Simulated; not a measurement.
AlB₃P₄, ordered on the zincblende lattice (P-43m) with 8 atoms a cell: a single-point calculation in a plane-wave code (HSE06). The geometry is the r2SCAN minimum.

```yaml
crystal:
  lattice:
    - [4.8030860836, 0.0, 0.0]
    - [0.0, 4.8030860836, 0.0]
    - [0.0, 0.0, 4.8030860836]
  atoms:
    - { symbol: B, position: [0.5, 0.0, 0.0] }
    - { symbol: P, position: [0.7678600624, 0.2321399376, 0.2321399376] }
    - { symbol: B, position: [0.0, 0.5, 0.0] }
    - { symbol: P, position: [0.2321399376, 0.7678600624, 0.2321399376] }
    - { symbol: B, position: [0.0, 0.0, 0.5] }
    - { symbol: P, position: [0.2321399376, 0.2321399376, 0.7678600624] }
    - { symbol: Al, position: [0.5, 0.5, 0.5] }
    - { symbol: P, position: [0.7678600624, 0.7678600624, 0.7678600624] }
kpoints:
  mp_grid: { grid: [4, 4, 4] }
  band_path:
    path:
      - [0.0, 0.0, 0.0]
      - [0.0, 0.5, 0.0]
      - [0.5, 0.5, 0.0]
      - [0.5, 0.5, 0.5]
      - [0.0, 0.0, 0.166667]
    npoints: 1
hamiltonian:
  xc: hse06
scf:
  occupations: { method: fixed }
  n_extra_bands: 6
output:
  forces: true
  stress: true
  eigenvalues: true
```

In the abridged output below, numbers in square brackets stand for lines, or ends of lines, that were taken out.
```
Pseudopotential: B, paw, valence charge 3, recommended cutoff 420 eV (normal)
Pseudopotential: P, paw, valence charge 5, recommended cutoff 420 eV (normal)
Pseudopotential: Al, paw, valence charge 3, recommended cutoff 420 eV (normal)
Functional definition: HSE06
Crystal: 8 atoms, lattice volume = 110.805 Å³
[1]
Bands: 22, of which v1, the nominal top of the filled ones, is band 16 counted from 1 (15 counted from 0)
Symmetry: 24 space group operations
Space group: P-43m (ITA 215)
k-points: 10 of 64 (time reversal used)
[warm-up without exact exchange]
SCF 1 stopped early in 4 iterations: F = -4029.679416 eV  dr2 = 2.22e-5
[exact exchange on]
Exchange kernel: α = 0.2500, screened, ω = 0.2079 Å⁻¹, Wigner–Seitz truncation, v(0) = 1044.4950 eV·Å³, q-mesh 4×4×4
SCF 2 stopped early in 6 iterations: F = -4032.614883 eV  dr2 = 5.57e-7
hybrid outer 1: dexx = +1.285e-2 eV, tail = 7.56e-6 eV
SCF 3 converged in 4 iterations: F = -4032.614885 eV  dr2 = 2.45e-10
hybrid outer 2: dexx = +3.943e-7 eV, tail = 1.66e-9 eV, Δε = 1.02e-3 eV, ΔF = 8.17e-4 eV/Å
NSCF: frozen V_eff on 5 k-points
Free energy (F): -4032.614886 eV
[2]
--- Per-component energies (eV) ---
  E_band       = 29.359821
  E_kinetic    = 451.025242
  E_local      = -305.672808
  E_nonlocal   = 177.724222
  E_hartree    = 84.748119
  E_xc         = -313.563754
  E_vxc        = -315.946148
  E_exx        = -52.345713
  E_paw        = -3001.278814
  E_vpaw       = -42.575394
  E_ewald      = -1072.866253
  E_core_change = -0.385126
--- Forces (eV/Å), atoms counted from 1 ---
[3]
--- Stress (GPa, compression-positive) ---
       -1.102645       0.000000       0.000000
        0.000000      -1.102645       0.000000
        0.000000       0.000000      -1.102645
  P = ⅓ Tr σ = -1.1026 GPa (-11.026 kbar)
--- Band table (eV; the first three rows and the last of 10) ---
[4]
```

The rows of the band table are 0: (0, 0, 0) = Γ, 1: (0, 0, 1/4), 2: (0, 0, -1/2) = X, 9: (-1/2, -1/2, -1/2) = R.

Problem. What stood in the gaps? They hold the forces, the Fermi energy and the band table, cutoff and plane waves at Γ.

Solution.
```
[1]
Basis set: ecut = 420 eV, 2109 PW (Γ)
[2]
Fermi energy:    7.670059 eV
[3]
  atom   1  B       0.00000      0.00000      0.00000
  atom   2  P       0.05417    -0.05417    -0.05417
  atom   3  B       0.00000      0.00000      0.00000
  atom   4  P     -0.05417      0.05417    -0.05417
  atom   5  B       0.00000      0.00000      0.00000
  atom   6  P     -0.05417    -0.05417      0.05417
  atom   7  Al      0.00000      0.00000      0.00000
  atom   8  P       0.05417      0.05417      0.05417
[4]
  k-point 0: bands = […, 3.5192, 3.5192, 3.5192, 7.6701, 7.6701, 7.6701, 9.4103, 9.5171, 9.5171, 9.5171, …]
  k-point 1: bands = […, 2.6986, 3.8199, 3.8199, 6.3419, 6.7263, 6.7263, 9.4025, 10.2997, 10.8888, 11.0670, …]
  k-point 2: bands = […, 3.4014, 4.0468, 4.2852, 4.2852, 5.7956, 5.7956, 9.8890, 10.1389, 12.0444, 13.0153, …]
  k-point 9: bands = […, 5.5696, 5.5696, 5.5696, 6.6502, 6.6502, 6.6502, 10.8025, 10.8025, 10.8025, 12.6414, …]
```
Only the leading digits can be foreseen; the rest is this run's record.

HSE06 gives an indirect gap of 1.68 eV, from Γ to Γ–X (0.33 of the way from Γ); the least direct gap is 1.74 eV at Γ. Edges are sought over the mesh and the listed points. With the atoms held, the mean pressure is -1.1 GPa (compression positive). (The program warns that its thresholds are loose for a hybrid's stress.) The largest force is 0.09 eV/Å.

Command: `dft run input.yaml --threads 4 --pin off --max-ram 6451MiB --backend cpu --events-out ev --progress --plain --runs-dir out`. Wall time 40 s on 4 threads of Arm Neoverse V1, with other jobs on the host, load about 0.3 per core; peak host memory 1.5 GiB.

No spin polarisation and no zero-point or thermal motion; the cell was built from a prototype and may be hypothetical.

The meshes of the hybrids are coarse, so their gaps aren't converged to the digits shown.
